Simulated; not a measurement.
A relaxation of cell and atoms of Cd2TeO as one 4-atom ordering (R3m) on the zincblende lattice with a plane-wave code, at the level PBE. The start is a rough guess from atomic radii.

input.yaml:
```yaml
crystal:
  lattice:
    - [1.9292181214, 1.1138346017, 6.3008]
    - [-1.9292181214, 1.1138346017, 6.3008]
    - [0.0, -2.2276692035, 6.3008]
  atoms:
    - { symbol: O, position: [0.0, 0.0, 0.0] }
    - { symbol: Te, position: [0.5, 0.5, 0.5] }
    - { symbol: Cd, position: [0.625, 0.625, 0.625] }
    - { symbol: Cd, position: [0.125, 0.125, 0.125] }
kpoints:
  mp_grid: { grid: [8, 8, 8] }
hamiltonian:
  xc: pbe
scf:
  occupations: { method: fermi_dirac, width: 0.02 }
relax:
  f_tol: 0.005
  cell: {}
```

Command: `dft run input.yaml --threads 2 --pin off --max-ram 2211MiB --backend cpu --events-out ev --progress --plain --runs-dir out`. Wall time 110 s on 2 threads of Arm Neoverse V1, with other jobs on the host; peak host memory 0.45 GiB.

Q: What will the output look like, and what does it show?

A: Abridged output:
```
Pseudopotential: O, paw, valence charge 6, recommended cutoff 420 eV (normal)
Pseudopotential: Te, paw, valence charge 16, recommended cutoff 420 eV (normal)
Pseudopotential: Cd, paw, valence charge 20, recommended cutoff 420 eV (normal)
Functional definition: PBE
Crystal: 4 atoms, lattice volume = 81.236 Å³
Basis set: ecut = 420 eV, 1617 PW (Γ), FFT grids on a1−a3, a2−a3, a3
Bands: 38, of which v1, the nominal top of the filled ones, is band 31 counted from 1 (30 counted from 0)
Symmetry: 6 space group operations
Space group: R3m (ITA 160)
k-points: 65 of 512 (time reversal used)
SCF 1 converged in 10 iterations: F = -24052.351773 eV  dr2 = 1.44e-8
relax step 1: F+E_penalty+E_count = -24052.35177326 eV  max|allowed force component| = 5.705e0 eV/Å  Δτ_max = 0.0000 Å  P = +32.195 GPa  Ω = 81.236 Å³
SCF 2 converged in 8 iterations: F = -24054.970106 eV  dr2 = 1.37e-7
relax step 2: F+E_penalty+E_count = -24054.97010611 eV  max|allowed force component| = 2.700e0 eV/Å  Δτ_max = 0.1956 Å  P = +11.640 GPa  Ω = 90.078 Å³
SCF 3 converged in 7 iterations: F = -24055.682109 eV  dr2 = 3.78e-7
relax step 3: F+E_penalty+E_count = -24055.68210917 eV  max|allowed force component| = 4.659e-1 eV/Å  Δτ_max = 0.1932 Å  P = +4.269 GPa  Ω = 94.619 Å³
SCF 4 converged in 7 iterations: F = -24055.764157 eV  dr2 = 2.93e-8
relax step 4: F+E_penalty+E_count = -24055.76415658 eV  max|allowed force component| = 2.383e-1 eV/Å  Δτ_max = 0.0503 Å  P = +0.912 GPa  Ω = 98.094 Å³
SCF 5 converged in 6 iterations: F = -24055.770779 eV  dr2 = 2.40e-8
relax step 5: F+E_penalty+E_count = -24055.77077941 eV  max|allowed force component| = 1.456e-1 eV/Å  Δτ_max = 0.0088 Å  P = +0.136 GPa  Ω = 99.234 Å³
SCF 6 converged in 6 iterations: F = -24055.773406 eV  dr2 = 8.66e-8
relax step 6: F+E_penalty+E_count = -24055.77340589 eV  max|allowed force component| = 1.740e-2 eV/Å  Δτ_max = 0.0232 Å  P = -0.029 GPa  Ω = 99.503 Å³
SCF 7 converged in 5 iterations: F = -24055.773477 eV  dr2 = 6.17e-9
relax step 7: F+E_penalty+E_count = -24055.77347744 eV  max|allowed force component| = 1.708e-2 eV/Å  Δτ_max = 0.0033 Å  P = -0.026 GPa  Ω = 99.443 Å³
SCF 8 converged in 4 iterations: F = -24055.773519 eV  dr2 = 1.51e-8
relax step 8: F+E_penalty+E_count = -24055.77351948 eV  max|allowed force component| = 8.699e-4 eV/Å  Δτ_max = 0.0013 Å  P = -0.008 GPa  Ω = 99.428 Å³
SCF 9 converged in 9 iterations: F = -24055.829755 eV  dr2 = 5.06e-12
relax step 9: F+E_penalty+E_count = -24055.82975537 eV  max|allowed force component| = 6.288e-3 eV/Å  Δτ_max = 0.0000 Å  P = +0.711 GPa  Ω = 99.428 Å³  (SCF on a basis re-selected at this cell)
SCF 10 converged in 6 iterations: F = -24055.833509 eV  dr2 = 4.08e-8
relax step 10: F+E_penalty+E_count = -24055.83350856 eV  max|allowed force component| = 2.270e-2 eV/Å  Δτ_max = 0.0117 Å  P = +0.074 GPa  Ω = 100.461 Å³
SCF 11 converged in 6 iterations: F = -24055.833603 eV  dr2 = 2.54e-9
relax step 11: F+E_penalty+E_count = -24055.83360347 eV  max|allowed force component| = 8.932e-3 eV/Å  Δτ_max = 0.0048 Å  P = -0.023 GPa  Ω = 100.614 Å³
SCF 12 converged in 6 iterations: F = -24055.833743 eV  dr2 = 3.47e-10
relax step 12: F+E_penalty+E_count = -24055.83374254 eV  max|allowed force component| = 2.079e-3 eV/Å  Δτ_max = 0.0015 Å  P = -0.005 GPa  Ω = 100.520 Å³
SCF 13 converged in 6 iterations: F = -24055.835055 eV  dr2 = 2.89e-11
relax step 13: F+E_penalty+E_count = -24055.83505493 eV  max|allowed force component| = 1.980e-3 eV/Å  Δτ_max = 0.0000 Å  P = -0.004 GPa  Ω = 100.520 Å³  (SCF on a basis re-selected at this cell)
Free energy (F): -24055.835055 eV
Internal energy: -24055.832242 eV  (E = F + TS)
E sigma→0 (E₀):  -24055.833649 eV
Entropy (-TS):   -0.002813 eV (-0.703 meV/atom)
Fermi energy:    8.831934 eV
--- Per-component energies (eV) ---
  E_band       = -1249.921794
  E_kinetic    = 1361.564953
  E_local      = -9149.263288
  E_nonlocal   = -194.046748
  E_hartree    = 4434.173901
  E_xc         = -549.909311
  E_vxc        = -639.270203
  E_paw        = -12987.484167
  E_vpaw       = -1497.256492
  E_ewald      = -6970.869764
  E_smearing   = -0.002813
--- Forces (eV/Å), atoms counted from 1 ---
  atom   1  O       0.00000      0.00000    -0.00073
  atom   2  Te      0.00000      0.00000      0.00198
  atom   3  Cd      0.00000      0.00000    -0.00046
  atom   4  Cd      0.00000      0.00000    -0.00079
--- Stress (GPa, compression-positive) ---
       -0.016791       0.000000       0.000000
        0.000000      -0.016791       0.000000
        0.000000       0.000000       0.021584
  P = ⅓ Tr σ = -0.0040 GPa (-0.040 kbar)
--- Relaxed structure (11 steps of the walk, 11 accepted, 2 SCFs on fresh bases) ---
  F+E_penalty+E_count = -24055.83505493 eV   max|allowed force component| = 1.980e-3 eV/Å
  cell:  # Å, volume = 100.5203 Å³
    - [2.018661, 1.165475, 7.120921]
    - [-2.018661, 1.165475, 7.120921]
    - [0.000000, -2.330949, 7.120921]
  atoms:
    - { symbol: O, position: [-0.000539, -0.000539, -0.000539] }
    - { symbol: Te, position: [0.506612, 0.506612, 0.506612] }
    - { symbol: Cd, position: [0.642788, 0.642788, 0.642788] }
    - { symbol: Cd, position: [0.101139, 0.101139, 0.101139] }
```
Iteration counts and the last digits belong to this one run.

The walk took 11 steps, besides SCFs solved again on a fresh basis, and changed the volume by +23.7 %. The last SCF, on a fresh basis, lies 871 meV an atom below the first. Final cell: the symmetry is R3m (No. 160, trigonal); conventional cell a = 4.037 Å, c = 21.363 Å, 25.13 Å³ an atom. Around O lie 4 Cd at 2.17–2.38 Å; around Te lie 4 Cd at 2.79–2.91 Å; around Cd lie 3 O at 2.38 Å and 1 Te at 2.91 Å; around Cd lie 1 O at 2.17 Å and 3 Te at 2.79 Å.

Simulation only: spin-unpolarised, and no claim that this is the phase found in nature.
